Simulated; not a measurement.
# Lu (bcc type): how the settings move a single-point run

Aim: see which settings change the result for Lu (bcc type), by how much, and at what cost.

Program: an electronic-structure code. Level of theory: reference: DFT, r2SCAN, all-electron LAPW, scalar-relativistic. These are calculated values, not measurements.

2 further runs of the same task are left out: 1 that didn't finish, 1 set aside as unsound or not needed.

## 1. The starting structure

It takes space group Im-3m (No. 229, cubic). The conventional cell has a = 3.900 Å, b = 3.900 Å, c = 3.900 Å, α = 90.00°, β = 90.00°, γ = 90.00°. Lu (site symmetry m-3m) has 8 Lu at 3.38 Å as nearest neighbours.

Structure file:

```xyz
1
Lattice="-1.9500 1.9500 1.9500 1.9500 -1.9500 1.9500 1.9500 1.9500 -1.9500" Properties=species:S:1:pos:R:3 pbc="T T T"
Lu    0.0000    0.0000    0.0000
```

## 2. Baseline

File input.yaml:

```yaml
crystal:
  lattice:
    - [-1.9499657094, 1.9499657094, 1.9499657094]
    - [1.9499657094, -1.9499657094, 1.9499657094]
    - [1.9499657094, 1.9499657094, -1.9499657094]
  atoms:
    - { symbol: Lu, position: [0.0, 0.0, 0.0] }
kpoints:
  mp_grid: { grid: [15, 15, 15] }
  band_path:
    path:
      - [0.0, 0.0, 0.0]
      - [0.5, -0.5, 0.5]
      - [0.0, 0.0, 0.5]
      - [0.0, 0.0, 0.0]
      - [0.25, 0.25, 0.25]
      - [0.5, -0.5, 0.5]
      - [0.25, 0.25, 0.25]
      - [0.0, 0.0, 0.5]
    npoints: 5
scf:
  occupations: { method: fermi_dirac, width: 0.08 }
hamiltonian:
  xc: r2scan
  pseudopotentials: { kind: all_electron, lapw: { basis_error: 0.0005 } }
output:
  forces: true
  stress: true
  eigenvalues: true
```

Started as:

```console
dft run input.yaml --threads 1 --pin off --max-ram 2048MiB --backend cpu --events-out ev --progress --plain --runs-dir out
```

## 3. Changed: occupations.method tetrahedron_uncorrected, width left out

input.yaml, as its differences from that of step 2:

```diff
@@ -21,3 +21,3 @@
 scf:
-  occupations: { method: fermi_dirac, width: 0.08 }
+  occupations: { method: tetrahedron_uncorrected }
 hamiltonian:
```

Before running it: what results should come out? Wanted: for each run, ending; energy change; pressure; gap; force.

**Answer**, as computed:

| run | ending | energy change | pressure (GPa) | gap (eV) | force (eV/Å) | cycles | time |
| --- | --- | --- | --- | --- | --- | --- | --- |
| reference | converged | 0 | -0.1 | 0.00 | 0.00 | 9 | 19 s |
| 1: occupations.method tetrahedron_uncorrected, width left out | converged | +11.6 meV/atom (σ→0) | -0.1 | 0.00 | 0.00 | 9 | 16 s |

Residual by cycle in the longest SCF loop of each run; runs are numbered as in the table. The quantity is the density residual dr2, in eV.

| cycle | reference | run 1 |
| --- | --- | --- |
| 1 | 0.0797 | 0.081 |
| 2 | 0.0464 | 0.0471 |
| 3 | 0.0171 | 0.0173 |
| 4 | 0.00845 | 0.00855 |
| 5 | 8.9e-4 | 9.0e-4 |
| 6 | 5.7e-5 | 5.8e-5 |
| 7 | 4.5e-6 | 4.5e-6 |
| 8 | 9.8e-8 | 9.8e-8 |
| 9 | 7.9e-9 | 8.0e-9 |

Changing the smearing moves the energy by +11.6 meV/atom (σ→0 values).

Of two timed runs behind this, the shorter needed 16 s of wall time and the longer 19 s, on one thread of Intel Xeon Platinum 8488C (Sapphire Rapids). The hosts were shared with other jobs. The program was a development build.
